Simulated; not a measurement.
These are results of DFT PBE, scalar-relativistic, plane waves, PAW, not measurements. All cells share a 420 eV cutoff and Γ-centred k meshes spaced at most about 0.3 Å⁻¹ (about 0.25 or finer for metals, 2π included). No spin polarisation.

Each guess is relaxed in cell and atoms at zero pressure, on a coarse mesh first where it starts far from rest and then on a converged one. The steps can't lower the symmetry of the start, but it can rise. Energies are static (0 K, no zero-point motion).

Two unrelaxed guesses for CaZr2N2:

A.

Space group P-3m1 (No. 164). a = 4.200 Å, b = 4.200 Å, c = 5.080 Å, α = 90.00°, β = 90.00°, γ = 120.00°
| atom | site | symmetry | x | y | z |
| --- | --- | --- | --- | --- | --- |
| Ca | 1a | -3m. | 0.0000 | 0.0000 | 0.0000 |
| Zr | 2d | 3m. | 0.3333 | 0.6667 | 0.3290 |
| N | 2c | 3m. | 0.0000 | 0.0000 | 0.3668 |

B.

Space group I4/mmm (No. 139). a = 4.035 Å, b = 4.035 Å, c = 9.628 Å, α = 90.00°, β = 90.00°, γ = 90.00°
```tsv
atom	site	symmetry	x	y	z
Ca	2a	4/mmm	0.0000	0.0000	0.0000
Zr	4e	4mm	0.0000	0.0000	0.3750
N	4d	-4m2	0.0000	0.5000	0.2500
```

Task: Which guess leads to the lower structure, and by how much?

Result: A ends lower, by 51 meV/atom. A: P-3m1 at 15.5 Å³/atom → P-3m1 at 19.1 Å³/atom; B: I4/mmm at 15.7 Å³/atom → I4/mmm at 17.4 Å³/atom. Counting N atoms around Ca and Zr (those within 1.25 times the shortest such distance or 1.15 times the sum of covalent radii, 1.27 where that leaves under three; the shortest distance is added where it exceeds 1.18 times the sum of covalent radii), the end of A has Ca 2, Zr 3 and the end of B has Ca 8 from 3.3 Å, Zr 4. End of A. Conventional cell: a = 3.506 Å, c = 8.987 Å. Ca is surrounded by 2 N at 2.39 Å, 6 Ca at 3.51 Å and 6 Zr at 3.62 Å; around Zr lie 3 N at 2.12 Å, 9 Zr at 3.51–3.60 Å and 3 Ca at 3.62 Å; N has 3 Zr at 2.12 Å and 1 Ca at 2.39 Å. End of B. Conventional cell: a = 4.079 Å, c = 10.465 Å. Ca is surrounded by 8 N at 3.32 Å and 10 Zr at 3.40–3.42 Å; around Zr lie 4 N at 2.19 Å, 4 Zr at 3.31 Å and 5 Ca at 3.40–3.42 Å; N has 4 Zr at 2.19 Å, 4 N at 2.88 Å and 4 Ca at 3.32 Å.

Ends held by symmetry can be saddle points. Neither end is the lowest form computed: that has space group P6_3mc (No. 186) and lies 261 meV/atom below the better end. Some types were kept out of the candidates beforehand, so the set may lack a known form.
